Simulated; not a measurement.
Method: DFT PBE, scalar-relativistic, plane waves, PAW. All cells share a 420 eV cutoff and Γ-centred k meshes spaced about 0.3 Å⁻¹ or finer (0.25 for metals, 2π included). No spin polarisation.

All energies are static (0 K, no zero-point motion).

Two relaxed structures of Te₃O:

A.

```xyz
4
Lattice="7.7904 0.0000 0.0000 0.0000 2.1575 3.4818 0.0000 -2.1575 3.4818" Properties=species:S:1:pos:R:3 pbc="T T T"
Te    1.7637    0.0000    6.8719
Te    6.0267    0.0000    6.8719
Te    3.8952    0.0000    4.8497
O     0.0000    0.0000    5.8137
```

B.

```xyz
8
Lattice="3.9021 0.0000 0.0000 0.0000 3.9021 0.0000 0.0000 0.0000 13.8971" Properties=species:S:1:pos:R:3 pbc="T T T"
Te    1.9510    0.0000    7.4860
Te    0.0000    1.9510   11.0011
Te    1.9510    0.0000   12.5924
Te    0.0000    1.9510    1.3047
Te    1.9510    0.0000    2.8960
Te    0.0000    1.9510    6.4111
O     1.9510    1.9510    0.0000
O     0.0000    0.0000    0.0000
```

**Question.** Which is lower in energy, and by how much?

**Answer.** B is lower, by 60 meV/atom. A has space group Amm2 (No. 38), 29.3 Å³/atom and no gap on its mesh; B has space group P4/nmm (No. 129), 26.5 Å³/atom and no gap. Counting Te atoms around O (those within 1.25 times the shortest such distance or 1.15 times the sum of covalent radii), A has O 2 and B has O 4. A holds Te–Te units of three or more atoms (shortest 2.94 Å); B holds Te–Te nets (shortest 2.96 Å). In A, around Te on a site of symmetry m lie 1 O at 2.06 Å, 1 Te at 2.94 Å and 3 Te at 3.37–3.53 Å; around Te on a site of symmetry mm2 lie 2 Te at 2.94 Å and 4 Te at 3.37 Å; around O lie 2 Te at 2.06 Å. In B, Te on its first site has 4 Te at 2.96 Å; Te on its second site has 4 Te at 3.19 Å and 4 O at 3.49 Å; O has 4 Te at 2.35 Å, 4 O at 2.76 Å and 4 Te at 3.49 Å; 1 more site not described. Both come from trial cells of a structure search, whose lowest cell (Pm, 28.0 Å³/atom) lies 93 meV/atom below the lower of the two.

Weakly bound directions are ill-defined at this level, which has no dispersion term (P4/nmm), and this can change margins and order among such cells. These runs have no spin–orbit coupling, which can matter for Te. Cells relaxed within their symmetry can be saddle points. Some candidate types were left out of the draw beforehand, so a known form may be missing.

Timing: 3 of the runs behind this (PBE cell relaxation; inputs of 4 to 8 atoms) took 5.6 to 10 min of wall time each, on 1 to 4 threads of Intel Xeon at 2.5 GHz (Skylake/Cascade Lake). Launch command of the longest: `dft run input.yaml --threads 1 --pin off --max-ram 2560MiB --backend cpu --events-out ev --progress --plain --runs-dir out`. The hosts were shared, so the times are rough. The program was a development build.
